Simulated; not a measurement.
A plane-wave DFT run (scalar-relativistic PAW potentials unless the input names others): input and command.

```yaml
crystal:
  lattice:
    - [5.2706713418, 0.0, 0.0]
    - [-2.6353356709, 4.564535277, 0.0]
    - [0.0, 0.0, 5.8358261575]
  atoms:
    - { symbol: Li, position: [0.5, 0.0, 0.5] }
    - { symbol: Li, position: [0.5, 0.5, 0.5] }
    - { symbol: Li, position: [0.0, 0.5, 0.5] }
    - { symbol: "Y", position: [0.3333333333, 0.6666666667, 0.0] }
    - { symbol: "Y", position: [0.6666666667, 0.3333333333, 0.0] }
    - { symbol: Rh, position: [0.0, 0.0, 0.0] }
basis:
  ecutwfc: 420
kpoints:
  mp_grid: { grid: [6, 6, 3] }
hamiltonian:
  xc: pbe
scf:
  occupations: { method: gaussian, width: 0.1 }
  mixing: { algorithm: anderson, beta: 0.2, ndim: 8 }
output:
  forces: true
  eigenvalues: true
  stress: true
```

```bash
dft run input.yaml --threads 1 --pin off --max-ram 2560MiB --backend cpu --events-out ev --progress --plain --runs-dir out
```

Abridged log:
```
Basis set: ecut = 420 eV, 2749 PW (Γ), exchange–correlation on 72×72×80 points (8 copies of the dense FFT grid, shifted against one another)
Bands: 30, of which v1, the nominal top of the filled ones, is band 24 counted from 1 (23 counted from 0)
Symmetry: 24 space group operations
k-points: 14 of 108
SCF iter   1: F=—  HF=-14712.534065 eV  |F-HF|=—  |Δ(HF+E_count)|=         —  Δρ=1.02e-2  dr2=3.80e-1  ethr=1.77e-3  ⟨swp⟩=5.6  Hψ=1630  notcnv=0
SCF iter   2: F=—  HF=-14712.510850 eV  |F-HF|=—  |Δ(HF+E_count)|=   2.32e-2  Δρ=4.11e-3  dr2=9.21e-2  ethr=7.93e-4  ⟨swp⟩=1.0  Hψ=532  notcnv=0  κ⁻¹=1.0e0(r=1)
SCF iter   3: F=—  HF=-14712.504860 eV  |F-HF|=—  |Δ(HF+E_count)|=   5.99e-3  Δρ=3.17e-3  dr2=5.36e-2  ethr=1.92e-4  ⟨swp⟩=1.0  Hψ=415  notcnv=0  κ⁻¹=9.6e-3(r=2)
SCF iter   4: F=—  HF=-14712.496196 eV  |F-HF|=—  |Δ(HF+E_count)|=   8.66e-3  Δρ=7.55e-4  dr2=1.29e-3  ethr=1.12e-4  ⟨swp⟩=2.0  Hψ=516  notcnv=0  κ⁻¹=4.6e-6(r=3)
SCF iter   5: F=—  HF=-14712.496151 eV  |F-HF|=—  |Δ(HF+E_count)|=   4.50e-5  Δρ=7.35e-4  dr2=1.58e-3  ethr=2.70e-6  ⟨swp⟩=2.0  Hψ=541  notcnv=0  κ⁻¹=3.1e-6(r=4)
SCF iter   6: F=—  HF=-14712.496037 eV  |F-HF|=—  |Δ(HF+E_count)|=   1.13e-4  Δρ=2.54e-4  dr2=1.48e-4  ethr=2.70e-6  ⟨swp⟩=2.2  Hψ=569  notcnv=0  κ⁻¹=1.1e-6(r=5)
SCF iter   7: F=—  HF=-14712.496034 eV  |F-HF|=—  |Δ(HF+E_count)|=   3.79e-6  Δρ=1.97e-4  dr2=9.77e-5  ethr=3.08e-7  ⟨swp⟩=2.0  Hψ=485  notcnv=0  κ⁻¹=1.6e-7(r=6)
SCF iter   8: F=—  HF=-14712.496018 eV  |F-HF|=—  |Δ(HF+E_count)|=   1.54e-5  Δρ=1.13e-4  dr2=1.01e-5  ethr=2.03e-7  ⟨swp⟩=2.0  Hψ=472  notcnv=0  κ⁻¹=1.2e-7(r=7)
SCF iter   9: F=—  HF=-14712.496023 eV  |F-HF|=—  |Δ(HF+E_count)|=   4.67e-6  Δρ=6.73e-5  dr2=1.17e-5  ethr=2.10e-8  ⟨swp⟩=2.0  Hψ=738  notcnv=0  κ⁻¹=4.1e-8(r=7)
SCF iter  10: F=—  HF=-14712.496022 eV  |F-HF|=—  |Δ(HF+E_count)|=   1.23e-6  Δρ=3.54e-5  dr2=1.81e-6  ethr=2.10e-8  ⟨swp⟩=1.4  Hψ=423  notcnv=0  κ⁻¹=1.1e-7(r=7)
SCF iter  11: F=—  HF=-14712.496022 eV  |F-HF|=—  |Δ(HF+E_count)|=   1.03e-7  Δρ=1.24e-5  dr2=5.72e-7  ethr=3.78e-9  ⟨swp⟩=2.0  Hψ=560  notcnv=0  κ⁻¹=3.9e-7(r=7)
SCF iter  12: F=-14712.496022 eV  HF=-14712.496022 eV  |F-HF|=2.72e-9  |Δ(HF+E_count)|=   9.09e-8  Δρ=4.58e-6  dr2=1.80e-8  ethr=2.08e-10  ⟨swp⟩=5.1  Hψ=1722  notcnv=0
SCF 1 converged in 12 iterations: F = -14712.496022 eV  dr2 = 1.80e-8
SCF converged after 12 iterations
Stability not checked: this state was not tested for a lower state beside it, because the mixer in use, unlike msr1, does not test its closes by its own steps (another_mixer; see scf.mixing.algorithm and scf.lower_state_search)
Free energy (F): -14712.496022 eV
Harris-Foulkes:  -14712.496022 eV  (|F-HF|=2.72e-9)
Internal energy: -14712.470422 eV  (E = F + TS)
E sigma→0 (E₀):  -14712.483222 eV
Entropy (-TS):   -0.025599 eV (-4.267 meV/atom)
Fermi energy:    6.728913 eV
--- Forces (eV/Å), atoms counted from 1 ---
  atom   1  Li     0.00000000     0.00000000     0.00000000
  atom   2  Li     0.00000000     0.00000000     0.00000000
  atom   3  Li     0.00000000     0.00000000     0.00000000
  atom   4  Y      0.00000000     0.00000000     0.00000000
  atom   5  Y      0.00000000     0.00000000     0.00000000
  atom   6  Rh     0.00000000     0.00000000     0.00000000
--- Stress (GPa, compression-positive) ---
       -0.040996       0.000000       0.000000
        0.000000      -0.040996       0.000000
        0.000000       0.000000       0.103702
  P = ⅓ Tr σ = 0.0072 GPa (0.072 kbar)
```

Apart from outputs, empty bands and the relaxation, which only the reference makes, the input differs from a reference run on usual settings in kpoints.mp_grid.grid: [12, 12, 6] → [6, 6, 3]; scf.mixing.algorithm: not typed → "anderson"; scf.mixing.beta: not typed → 0.2; scf.mixing.ndim: not typed → 8. The reference, at the same geometry, ended its own course with pressure 0.02 GPa, largest force 0.000 eV/Å, no gap on the mesh. This run converged in 12 SCF iterations with an energy at zero smearing 0.01 meV/atom above the reference's, pressure 0.01 GPa, largest force 0.000 eV/Å, no gap on the mesh. Its k mesh is looser than usual, yet energy, pressure and forces hardly moved.

It took 5.5 s on 1 thread of Arm Neoverse V1, on a shared host, peak memory 0.36 GiB.